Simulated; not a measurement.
Input

```yaml
crystal:
  lattice:
    - [6.168644148, 0.0, 0.0]
    - [-3.084322074, 5.3422025391, 0.0]
    - [0.0, 0.0, 3.7907920449]
  atoms:
    - { symbol: La, position: [0.0, 1.0, 0.0] }
    - { symbol: La, position: [0.3333333333, 0.6666666667, 0.5] }
    - { symbol: La, position: [0.6666666667, 0.3333333333, 0.5] }
hamiltonian:
  xc: blyp
  pseudopotentials:
    kind: paw
    paw:
      La: "pseudopotentials/La.paw"
basis:
  ecutwfc: 420
  fft_grid_basis: typed
kpoints:
  mp_grid: { grid: [7, 7, 10], shift: [0, 0, 0] }
magnetization:
  spin_polarized: false
scf:
  occupations: { method: fermi_dirac, width: 0.1 }
  lower_state_search: "off"
output:
  stress: true
  write_density: true
  write_potential: true
  elf: true
  volumetric_format: npy
```

Terminal output

```
Engine: dft, aarch64-unknown-linux-gnu
Pseudopotentials: kind: paw
Pseudopotential: La, paw, valence charge 11, recommended cutoff 420 eV (normal) 
Functional definition: BLYP
  parameter beta = 0.0042
  parameter a = 0.04918
  parameter b = 0.132
  parameter c = 0.2533
  parameter d = 0.349
  exchange = b88_x(beta = beta)
  correlation = lyp_c(a = a, b = b, c = c, d = d)
Crystal: 3 atoms, lattice volume = 124.922 Å³
Basis set: ecut = 420 eV, 2419 PW (Γ), exchange–correlation on 90×90×54 points (8 copies of the dense FFT grid, shifted against one another)
Bands: 21, of which v1, the nominal top of the filled ones, is band 17 counted from 1 (16 counted from 0)
Symmetry: 24 space group operations
Space group: P6/mmm (ITA 191), of the structure as read, at distance tolerance 5.0e-5 Å
k-points: 48 of 490
Non-local potential: La, projectors of the file, l = 0: 3, l = 1: 2, l = 2: 2, l = 3: 3
PAW form: soft (Blöchl's): semilocal exchange-correlation on the pseudo side does not see the compensation charge
PAW frozen core: La, regenerated for the run's functional, and the local potential with it (the file was generated under x = pbe(κ = 0.804, μ = 0.2195149727645171), c = pbe(β = 0.06672455060314922))
PAW one-centre angular grid: La, 590 points (default); XC on 64 Gauss nodes
Initial density: superposition of atomic densities (neutral atoms: chi_scale 0, normalization atom), corrected by the library's trained network
Initial wavefunctions: pseudopotential atomic-orbital guess
Functional: x = b88, c = lyp
SCF iter   1: F=—  HF=-18806.839605 eV  |F-HF|=—  |Δ(HF+E_count)|=         —  Δρ=4.32e-3  dr2=3.41e-2  ethr=1.77e-3  ⟨swp⟩=6.0  Hψ=5272  notcnv=0
SCF iter   2: F=—  HF=-18806.842764 eV  |F-HF|=—  |Δ(HF+E_count)|=   3.16e-3  Δρ=2.44e-3  dr2=9.19e-3  ethr=1.03e-4  ⟨swp⟩=3.5  Hψ=2469  notcnv=0
SCF iter   3: F=—  HF=-18806.849455 eV  |F-HF|=—  |Δ(HF+E_count)|=   6.69e-3  Δρ=8.79e-4  dr2=1.29e-3  ethr=2.78e-5  ⟨swp⟩=3.4  Hψ=2121  notcnv=0
SCF iter   4: F=—  HF=-18806.850690 eV  |F-HF|=—  |Δ(HF+E_count)|=   1.24e-3  Δρ=1.72e-4  dr2=7.06e-5  ethr=3.90e-6  ⟨swp⟩=2.8  Hψ=1975  notcnv=0
SCF iter   5: F=—  HF=-18806.850711 eV  |F-HF|=—  |Δ(HF+E_count)|=   2.07e-5  Δρ=6.50e-5  dr2=4.42e-6  ethr=2.14e-7  ⟨swp⟩=2.5  Hψ=1952  notcnv=0
SCF iter   6: F=—  HF=-18806.850719 eV  |F-HF|=—  |Δ(HF+E_count)|=   7.95e-6  Δρ=1.87e-5  dr2=6.57e-7  ethr=1.34e-8  ⟨swp⟩=2.6  Hψ=2033  notcnv=0
SCF iter   7: F=-18806.850719 eV  HF=-18806.850719 eV  |F-HF|=2.21e-9  |Δ(HF+E_count)|=   7.47e-7  Δρ=3.77e-6  dr2=2.60e-8  ethr=3.03e-10  ⟨swp⟩=11.6  Hψ=9028  notcnv=0
SCF 1 converged in 7 iterations: F = -18806.850719 eV  dr2 = 2.60e-8
  Residual-converged pass: ⟨swp⟩=1.0  Hψ=1201  notcnv=0  max |occ|·‖R‖ = 7.1e-9 eV (tolerance 1.0e-8 eV)  dr2=2.60e-8  dr2_onsite=7.63e-10  max |Δocc| = 6.0e-11
SCF converged after 7 iterations
Free energy (F): -18806.850719 eV
Harris-Foulkes:  -18806.850719 eV  (|F-HF|=2.21e-9)
Internal energy: -18806.664894 eV  (E = F + TS)
E sigma→0 (E₀):  -18806.757807 eV
Entropy (-TS):   -0.185825 eV (-61.942 meV/atom)
Fermi energy:    10.101704 eV
--- Per-component energies (eV) ---
  E_band       = -172.926123
  E_kinetic    = 574.220837
  E_local      = -1127.662703  (includes V_loc(G=0)·N_el)
  E_nonlocal   = 284.259410
  E_hartree    = 356.685196
  E_xc         = -406.680281
  E_vxc        = -428.947501  (∫ρ·V_xc dr)
  E_paw        = -16313.650818  (= ΣΔE_a)
  E_vpaw       = -188.169372  (= ΣTr[D̂ρ^β])
  E_aug_tail   = -0.000000  (compensation charges beyond the density's cutoff)
  E_ewald      = -2174.100084
  E_core_change = 0.263549  (= ΣΔE_core)
  E_smearing   = -0.185825  (= −TS)
  E_closure    = 0.000000  (closes the sum)
  Σ components = -18806.850719   (vs F -18806.850719, Δ=0.00e0)
--- Stress (GPa, compression-positive) ---
       -0.995678      -0.000000       0.000000
       -0.000000      -0.995678       0.000000
        0.000000       0.000000      -0.853796
  P = ⅓ Tr σ = -0.9484 GPa (-9.484 kbar)
--- Band table (eV; the first three rows and the last of 48) ---
  k-point 0: bands = ["-23.0665", "-22.9442", "-22.8661", "-6.9916", "-6.9916", "-6.7771", "-6.7771", "-6.4394", "-6.1991", "-6.1958", "-6.1352", "-6.1352", "7.0263", "8.9180", "10.3962", "10.5737", "10.5737", "10.5907", "10.5907", "10.9917", "11.3039"]
  k-point 1: bands = ["-23.0590", "-22.9414", "-22.8611", "-6.9831", "-6.9831", "-6.7602", "-6.7602", "-6.5015", "-6.2717", "-6.2573", "-6.1399", "-6.1399", "7.2061", "9.1416", "10.3128", "10.3128", "10.4271", "10.4271", "10.6390", "11.0670", "11.3161"]
  k-point 2: bands = ["-23.0386", "-22.9346", "-22.8480", "-6.9608", "-6.9608", "-6.7134", "-6.7134", "-6.6589", "-6.4567", "-6.4141", "-6.1543", "-6.1543", "7.6900", "9.7193", "9.7680", "9.7680", "10.0817", "10.0817", "11.1838", "11.2237", "11.3498"]
  k-point 47: bands = ["-22.9243", "-22.9109", "-22.8807", "-7.1851", "-7.0247", "-6.9517", "-6.7251", "-6.6434", "-6.5074", "-6.4739", "-6.4732", "-6.1139", "8.5121", "9.3054", "9.7533", "9.8631", "10.0924", "10.1417", "10.5306", "10.7953", "11.0656"]
```

Time and hardware: the BLYP equation of state behind this (3 atoms in its input) took 7 s of wall time on 2 threads (processor not recorded). The program was a development build.
